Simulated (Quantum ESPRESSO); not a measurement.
# Si3N4 (P-43m) in Quantum ESPRESSO: reference runs

Aim: a first look at Si3N4 with PBE, on the cell as given and on a disturbed one.

All numbers are computed with Quantum ESPRESSO 7.5; they aren't measurements. Logs are shortened: lines on timing, memory, paths and dates and some standing lists are left out, and cuts for length are marked.

## (1) Starting point

Symmetry: P-43m, No. 215, cubic system. Conventional cell: a = 4.131 Å, b = 4.131 Å, c = 4.131 Å, α = 90.00°, β = 90.00°, γ = 90.00°. Around Si (site symmetry -42m) lie 4 N at 1.77 Å. Around N (site symmetry 3m) lie 3 Si at 1.77 Å.

The cell was built by a generator and needn't be a form met in nature.

## (2) Single point, PBE

The input, pw.in:

```
&CONTROL
  calculation = 'scf'
  prefix = 'pwscf'
  outdir = './tmp'
  pseudo_dir = './pseudo'
  tprnfor = .true.
  tstress = .true.
  disk_io = 'low'
/
&SYSTEM
  ibrav = 0
  nat = 7
  ntyp = 2
  ecutwfc = 60
  ecutrho = 480
  nbnd = 24
  occupations = 'smearing'
  smearing = 'fd'
  degauss = 0.00367493
/
&ELECTRONS
  conv_thr = 1.4d-09
  electron_maxstep = 120
  mixing_beta = 0.5
/
ATOMIC_SPECIES
Si    28.0850 Si.pbe-n-rrkjus_psl.1.0.0.UPF
N     14.0070 N.pbe-n-radius_5.UPF
CELL_PARAMETERS angstrom
   4.1307800000    0.0000000000    0.0000000000
   0.0000000000    4.1307800000    0.0000000000
   0.0000000000    0.0000000000    4.1307800000
ATOMIC_POSITIONS crystal
Si     0.0000000000    0.0000000000    0.5000000000
Si     0.5000000000    0.0000000000    0.0000000000
Si     0.0000000000    0.5000000000    0.0000000000
N      0.2395200000    0.2395200000    0.7604800000
N      0.7604800000    0.7604800000    0.7604800000
N      0.2395200000    0.7604800000    0.2395200000
N      0.7604800000    0.2395200000    0.2395200000
K_POINTS automatic
7 7 7 0 0 0
```

The input, pp_density.in:

```
&INPUTPP
  prefix = 'pwscf'
  outdir = './tmp'
  filplot = 'density.dat'
  plot_num = 0
/
&PLOT
  nfile = 1
  filepp(1) = 'density.dat'
  iflag = 3
  output_format = 6
  fileout = 'density.cube'
/
```

The input, pp_potential.in:

```
&INPUTPP
  prefix = 'pwscf'
  outdir = './tmp'
  filplot = 'potential.dat'
  plot_num = 11
/
&PLOT
  nfile = 1
  filepp(1) = 'potential.dat'
  iflag = 3
  output_format = 6
  fileout = 'potential.cube'
/
```

Potentials or basis: SSSP 1.3 efficiency PBE.

On the command line:

```bash
OMP_NUM_THREADS=1 pw.x -in pw.in > pw.out
OMP_NUM_THREADS=1 pp.x -in pp_density.in > pp_density.out
OMP_NUM_THREADS=1 pp.x -in pp_potential.in > pp_potential.out
```

pw.out:

```text
This program is part of the open-source Quantum ESPRESSO suite
     for quantum simulation of materials; please cite
[... 9 lines left out ...]
     --------------------
     sticks:   dense  smooth     PW     G-vecs:    dense   smooth      PW
     Sum        2337    1177    341                84439    29855    4697

     Using Slab Decomposition

     bravais-lattice index     =            0
     lattice parameter (alat)  =       7.8060  a.u.
     unit-cell volume          =     475.6558 (a.u.)^3
     number of atoms/cell      =            7
     number of atomic types    =            2
     number of electrons       =        32.00
     number of Kohn-Sham states=           24
     kinetic-energy cutoff     =      60.0000  Ry
     charge density cutoff     =     480.0000  Ry
     scf convergence threshold =      1.4E-09
     mixing beta               =       0.5000
     number of iterations used =            8  plain     mixing
     Exchange-correlation= PBE
                           (   1   4   3   4   0   0   0)

     celldm(1)=   7.806043  celldm(2)=   0.000000  celldm(3)=   0.000000
     celldm(4)=   0.000000  celldm(5)=   0.000000  celldm(6)=   0.000000

     crystal axes: (cart. coord. in units of alat)
               a(1) = (   1.000000   0.000000   0.000000 )
               a(2) = (   0.000000   1.000000   0.000000 )
               a(3) = (   0.000000   0.000000   1.000000 )

     reciprocal axes: (cart. coord. in units 2 pi/alat)
               b(1) = (  1.000000  0.000000  0.000000 )
               b(2) = (  0.000000  1.000000  0.000000 )
               b(3) = (  0.000000  0.000000  1.000000 )

     PseudoPot. # 1 for Si read from file:
     Si.pbe-n-rrkjus_psl.1.0.0.UPF
     Pseudo is Ultrasoft + core correction, Zval =  4.0
     Generated using "atomic" code by A. Dal Corso  v.5.1
     Using radial grid of 1141 points,  6 beta functions with:
                l(1) =   0
                l(2) =   0
                l(3) =   1
                l(4) =   1
                l(5) =   2
                l(6) =   2
     Q(r) pseudized with 0 coefficients

     PseudoPot. # 2 for N  read from file:
     N.pbe-n-radius_5.UPF
     Pseudo is Ultrasoft + core correction, Zval =  5.0
     Generated using "atomic" code by A. Dal Corso  v.5.1
     Using radial grid of 1085 points,  4 beta functions with:
                l(1) =   0
                l(2) =   0
                l(3) =   1
                l(4) =   1
     Q(r) pseudized with 0 coefficients

     atomic species   valence    mass     pseudopotential
     Si                4.00    28.08500     Si( 1.00)
     N                 5.00    14.00700     N ( 1.00)

     24 Sym. Ops. (no inversion) found

   Cartesian axes

     site n.     atom                  positions (alat units)
         1        Si     tau(   1) = (   0.0000000   0.0000000   0.5000000  )
         2        Si     tau(   2) = (   0.5000000   0.0000000   0.0000000  )
         3        Si     tau(   3) = (   0.0000000   0.5000000   0.0000000  )
         4        N      tau(   4) = (   0.2395200   0.2395200   0.7604800  )
         5        N      tau(   5) = (   0.7604800   0.7604800   0.7604800  )
         6        N      tau(   6) = (   0.2395200   0.7604800   0.2395200  )
         7        N      tau(   7) = (   0.7604800   0.2395200   0.2395200  )

     number of k points=    20  Fermi-Dirac smearing, width (Ry)=  0.0037
                       cart. coord. in units 2pi/alat
        k(    1) = (   0.0000000   0.0000000   0.0000000), wk =   0.0058309
        k(    2) = (   0.0000000   0.0000000   0.1428571), wk =   0.0349854
        k(    3) = (   0.0000000   0.0000000   0.2857143), wk =   0.0349854
        k(    4) = (   0.0000000   0.0000000   0.4285714), wk =   0.0349854
        k(    5) = (   0.0000000   0.1428571   0.1428571), wk =   0.0699708
        k(    6) = (   0.0000000   0.1428571   0.2857143), wk =   0.1399417
[... 12 lines left out ...]
        k(   19) = (   0.2857143   0.4285714   0.4285714), wk =   0.1399417
        k(   20) = (   0.4285714   0.4285714   0.4285714), wk =   0.0466472

     Dense  grid:    84439 G-vectors     FFT dimensions: (  60,  60,  60)

     Smooth grid:    29855 G-vectors     FFT dimensions: (  40,  40,  40)

     Initial potential from superposition of free atoms

     starting charge      31.9983, renormalised to      32.0000
     Starting wfcs are   28 randomized atomic wfcs

     Self-consistent Calculation

     iteration #  1     ecut=    60.00 Ry     beta= 0.50
     Davidson diagonalization with overlap
     ethr =  1.00E-02,  avg # of iterations =  3.9

     total energy              =    -114.89371198 Ry
     estimated scf accuracy    <       1.93234906 Ry

     iteration #  2     ecut=    60.00 Ry     beta= 0.50
     Davidson diagonalization with overlap
     ethr =  6.04E-03,  avg # of iterations =  2.0

     total energy              =    -115.43756733 Ry
     estimated scf accuracy    <       0.10256988 Ry

     iteration #  3     ecut=    60.00 Ry     beta= 0.50
     Davidson diagonalization with overlap
     ethr =  3.21E-04,  avg # of iterations =  5.5

     total energy              =    -115.44675728 Ry
     estimated scf accuracy    <       0.02723528 Ry

     iteration #  4     ecut=    60.00 Ry     beta= 0.50
     Davidson diagonalization with overlap
     ethr =  8.51E-05,  avg # of iterations =  5.4

     total energy              =    -115.45086588 Ry
     estimated scf accuracy    <       0.01419201 Ry

     iteration #  5     ecut=    60.00 Ry     beta= 0.50
     Davidson diagonalization with overlap
     ethr =  4.44E-05,  avg # of iterations =  3.5

     total energy              =    -115.45380178 Ry
     estimated scf accuracy    <       0.00006246 Ry

     iteration #  6     ecut=    60.00 Ry     beta= 0.50
     Davidson diagonalization with overlap
     c_bands:  1 eigenvalues not converged
     ethr =  1.95E-07,  avg # of iterations = 10.9

     total energy              =    -115.45391313 Ry
     estimated scf accuracy    <       0.00031576 Ry

     iteration #  7     ecut=    60.00 Ry     beta= 0.50
     Davidson diagonalization with overlap
     ethr =  1.95E-07,  avg # of iterations =  3.7

     total energy              =    -115.45395235 Ry
     estimated scf accuracy    <       0.00001265 Ry

     iteration #  8     ecut=    60.00 Ry     beta= 0.50
     Davidson diagonalization with overlap
     ethr =  3.95E-08,  avg # of iterations =  2.7

     total energy              =    -115.45395310 Ry
     estimated scf accuracy    <       0.00000270 Ry

     iteration #  9     ecut=    60.00 Ry     beta= 0.50
     Davidson diagonalization with overlap
     ethr =  8.45E-09,  avg # of iterations =  4.0

     total energy              =    -115.45395444 Ry
     estimated scf accuracy    <       0.00000053 Ry

     iteration # 10     ecut=    60.00 Ry     beta= 0.50
     Davidson diagonalization with overlap
     ethr =  1.66E-09,  avg # of iterations =  1.4

     total energy              =    -115.45395447 Ry
     estimated scf accuracy    <       0.00000006 Ry

     iteration # 11     ecut=    60.00 Ry     beta= 0.50
     Davidson diagonalization with overlap
     ethr =  1.76E-10,  avg # of iterations =  3.0

     total energy              =    -115.45395450 Ry
     estimated scf accuracy    <          3.8E-09 Ry

     iteration # 12     ecut=    60.00 Ry     beta= 0.50
     Davidson diagonalization with overlap
     ethr =  1.19E-11,  avg # of iterations =  2.9

     total energy              =    -115.45395450 Ry
     estimated scf accuracy    <          4.9E-09 Ry

     iteration # 13     ecut=    60.00 Ry     beta= 0.50
     Davidson diagonalization with overlap
     ethr =  1.19E-11,  avg # of iterations =  2.0

     End of self-consistent calculation

          k = 0.0000 0.0000 0.0000 (  3743 PWs)   bands (ev):

    -9.6106  -5.7450  -5.7450  -5.7450  -0.2493  -0.2493   3.8720   3.8720
     3.8720   3.8968   5.0344   5.0344   5.0344   8.1745   8.1745   8.1745
    11.0992  11.0992  11.0992  12.5762  15.1891  15.1891  18.5862  19.8244

          k = 0.0000 0.0000 0.1429 (  3783 PWs)   bands (ev):

    -9.4975  -6.0448  -5.7280  -5.7280  -0.1545   0.0815   3.6487   3.7438
     3.7438   3.9901   4.8020   4.9846   4.9846   7.8242   8.1356   8.1356
    11.2817  11.5515  11.5515  13.0534  15.4475  15.6394  18.8395  19.5410

          k = 0.0000 0.0000 0.2857 (  3739 PWs)   bands (ev):

    -9.1773  -6.7261  -5.6890  -5.6890   0.0962   0.8800   3.1305   3.4334
     3.4334   3.8267   4.6241   4.9693   4.9693   7.0527   7.9960   7.9960
    11.9615  12.6992  12.6992  13.9165  16.1092  16.8236  18.4757  19.8224

          k = 0.0000 0.0000 0.4286 (  3728 PWs)   bands (ev):

    -8.7628  -7.3892  -5.6570  -5.6570   0.3604   1.8537   2.6692   2.9574
     3.1857   3.1857   5.0096   5.0096   5.0658   6.2792   7.8548   7.8548
    12.9754  13.8970  13.8970  14.2296  16.8106  17.8021  18.3164  18.8906

          k = 0.0000 0.1429 0.1429 (  3747 PWs)   bands (ev):

    -9.3853  -6.0674  -5.9585  -5.7192   0.0474   0.2370   3.1877   3.7352
     3.8827   3.9219   4.5367   4.9384   5.1718   7.5007   8.0588   8.1829
    11.6942  11.7278  11.9161  13.4402  15.7932  15.9806  19.0012  19.5745

          k = 0.0000 0.1429 0.2857 (  3731 PWs)   bands (ev):

    -9.0675  -6.6788  -5.9273  -5.7039   0.2785   0.8680   2.5883   3.3993
     3.6900   3.8454   4.5083   5.0090   5.1363   6.9299   7.8990   8.0959
    12.3159  12.7501  12.9602  14.2229  16.4491  17.0372  18.5213  19.4431

          k = 0.0000 0.1429 0.4286 (  3720 PWs)   bands (ev):

    -8.6549  -7.3243  -5.8594  -5.7002   0.4601   1.6280   2.2256   2.6729
     3.5763   3.7440   4.6680   4.9897   5.1593   6.5074   7.7899   7.9178
    13.2581  13.9028  14.0869  14.5914  17.1016  17.6993  17.9344  18.4824

          k = 0.0000 0.2857 0.2857 (  3750 PWs)   bands (ev):

    -8.7560  -6.6448  -6.4110  -5.7537   0.6756   0.8797   2.0013   3.0129
     3.8376   4.1228   4.1746   5.0344   5.4202   6.7628   7.7449   8.1890
    12.9598  13.3415  13.7741  14.9287  17.1259  17.5189  18.2549  18.4905
[... 43 lines left out ...]
          k = 0.1429 0.4286 0.4286 (  3719 PWs)   bands (ev):

    -7.8332  -6.9808  -6.8700  -6.0376   0.4349   0.5970   1.0151   3.0758
     4.1111   4.1739   4.4798   5.1038   5.7598   7.0726   8.0662   8.1728
    14.3910  14.7386  15.3978  16.1745  16.3520  16.7666  17.5459  18.2182

          k = 0.2857 0.2857 0.2857 (  3728 PWs)   bands (ev):

    -8.3559  -6.5321  -6.5321  -6.1593   0.2350   0.2350   1.3821   3.6527
     3.6527   4.1957   4.8357   5.4301   5.4301   6.8833   8.2112   8.2112
    13.6379  13.8731  13.8731  15.7159  16.9561  16.9561  18.5726  18.8187

          k = 0.2857 0.2857 0.4286 (  3726 PWs)   bands (ev):

    -7.9641  -6.9795  -6.4655  -6.1694  -0.0801   0.2635   0.8173   3.7344
     3.8595   4.4924   4.9993   5.3425   5.3900   7.3297   8.1251   8.2287
    14.1043  14.4866  14.7141  15.9299  16.3003  16.7324  17.8859  18.4120

          k = 0.2857 0.4286 0.4286 (  3740 PWs)   bands (ev):

    -7.5774  -6.8906  -6.7973  -6.2526  -0.2013  -0.0539   0.2175   3.4866
     4.3602   4.8685   5.1868   5.2711   5.6929   7.7118   8.2399   8.2615
    14.3039  14.6506  14.9272  16.0403  16.1329  17.1359  17.5678  17.8184

          k = 0.4286 0.4286 0.4286 (  3728 PWs)   bands (ev):

    -7.2268  -6.8137  -6.8137  -6.4990  -0.4737  -0.4737  -0.3162   3.1073
     5.2348   5.2348   5.5188   5.6010   5.6010   8.1378   8.3567   8.3567
    14.1043  14.3844  14.3844  16.4333  16.4333  17.0637  17.9158  18.4533

     the Fermi energy is     9.8624 ev

!    total energy              =    -115.45395450 Ry
     estimated scf accuracy    <          3.3E-10 Ry
     smearing contrib. (-TS)   =      -0.00000000 Ry
     internal energy E=F+TS    =    -115.45395450 Ry

     The total energy is F=E-TS. E is the sum of the following terms:
     one-electron contribution =      -2.21037297 Ry
     hartree contribution      =      21.91761250 Ry
     xc contribution           =     -41.11923628 Ry
     ewald contribution        =     -94.04195775 Ry

     convergence has been achieved in  13 iterations

     Forces acting on atoms (cartesian axes, Ry/au):

     atom    1 type  1   force =     0.00000000    0.00000000    0.00000000
     atom    2 type  1   force =     0.00000000    0.00000000    0.00000000
     atom    3 type  1   force =     0.00000000    0.00000000    0.00000000
     atom    4 type  2   force =    -0.00012787   -0.00012787    0.00012787
     atom    5 type  2   force =     0.00012787    0.00012787    0.00012787
     atom    6 type  2   force =    -0.00012787    0.00012787   -0.00012787
     atom    7 type  2   force =     0.00012787   -0.00012787   -0.00012787

     Total force =     0.000443     Total SCF correction =     0.000024

     Computing stress (Cartesian axis) and pressure

          total   stress  (Ry/bohr**3)                   (kbar)     P=       -0.75
  -0.00000512   0.00000000   0.00000000           -0.75        0.00        0.00
   0.00000000  -0.00000512   0.00000000            0.00       -0.75        0.00
   0.00000000   0.00000000  -0.00000512            0.00        0.00       -0.75

=------------------------------------------------------------------------------=
   JOB DONE.
=------------------------------------------------------------------------------=
```

Wall time 59 s (1 thread of Arm Neoverse V1, shared host); peak memory 0.36 GiB.

Results:

* Free energy: -1570.8311 eV
* Pressure: -0.1 GPa
* Largest force: 0.006 eV/Å
* Band gap on the k mesh: 2.74 eV, indirect (least direct gap 2.92 eV)

Forces on the atoms (eV/Å):
```
Si   0.000  0.000  0.000
Si   0.000  0.000  0.000
Si   0.000  0.000  0.000
N   -0.003 -0.003  0.003
N    0.003  0.003  0.003
N   -0.003  0.003 -0.003
N    0.003 -0.003 -0.003
```

Levels at points of the mesh, in eV from the valence-band top:
```csv
k point,band 14,band 15,band 16,band 17,band 18,band 19
"(0.00, 0.00, 0.00)",-0.18,-0.18,-0.18,2.74,2.74,2.74
```

Caveat: an odd mesh through Γ misses points on the zone boundary, where band edges often lie.

## (3) Single point, PBE (atoms moved at random, drawn with an rms of 0.05 Å)

The input, pw.in:

```
&CONTROL
  calculation = 'scf'
  prefix = 'pwscf'
  outdir = './tmp'
  pseudo_dir = './pseudo'
  tprnfor = .true.
  tstress = .true.
  disk_io = 'nowf'
/
&SYSTEM
  ibrav = 0
  nat = 7
  ntyp = 2
  ecutwfc = 60
  ecutrho = 480
  nbnd = 24
  occupations = 'smearing'
  smearing = 'fd'
  degauss = 0.00367493
/
&ELECTRONS
  conv_thr = 1.4d-09
  electron_maxstep = 120
  mixing_beta = 0.5
/
ATOMIC_SPECIES
Si    28.0850 Si.pbe-n-rrkjus_psl.1.0.0.UPF
N     14.0070 N.pbe-n-radius_5.UPF
CELL_PARAMETERS angstrom
   4.1307800000    0.0000000000    0.0000000000
   0.0000000000    4.1307800000    0.0000000000
   0.0000000000    0.0000000000    4.1307800000
ATOMIC_POSITIONS crystal
Si    -0.0095030000   -0.0095230000    0.4986150000
Si     0.5028960000    0.0007570000    0.0078390000
Si     0.0129740000    0.4992300000   -0.0091000000
N      0.2408940000    0.2460270000    0.7665470000
N      0.7642810000    0.7659670000    0.7600870000
N      0.2280140000    0.7634170000    0.2313810000
N      0.7546640000    0.2391350000    0.2298170000
K_POINTS automatic
7 7 7 0 0 0
```

Potentials or basis: SSSP 1.3 efficiency PBE.

On the command line:

```bash
OMP_NUM_THREADS=1 pw.x -in pw.in > pw.out
```

It took 5.2 min on 1 thread of Arm Neoverse V1, shared host; peak memory 0.56 GiB.

The run converged. Its results:

| Property | Result |
| --- | --- |
| Free energy | -1570.5888 eV |
| Pressure | 2.9 GPa |
| Largest force | 2.100 eV/Å |
| Band gap on the k mesh | 2.62 eV, indirect (least direct gap 2.86 eV) |

Forces on the atoms (eV/Å):
```
Si   0.668  1.727 -0.244
Si  -0.702 -0.030 -1.117
Si  -1.826  0.040  0.601
N    0.444 -1.512 -1.388
N   -0.605 -0.799  0.403
N    0.909  0.105  0.649
N    1.112  0.468  1.094
```

Stress tensor (GPa, compression positive):
```
 2.62  0.62 -1.40
 0.62  2.64  2.92
-1.40  2.92  3.44
```

Levels at points of the mesh, in eV from the valence-band top:
| k point | band 14 | band 15 | band 16 | band 17 | band 18 | band 19 |
| --- | --- | --- | --- | --- | --- | --- |
| (0.00, 0.00, 0.00) | -0.33 | -0.27 | -0.24 | 2.62 | 2.69 | 2.92 |

Caveat: an odd mesh through Γ misses points on the zone boundary, where band edges often lie.
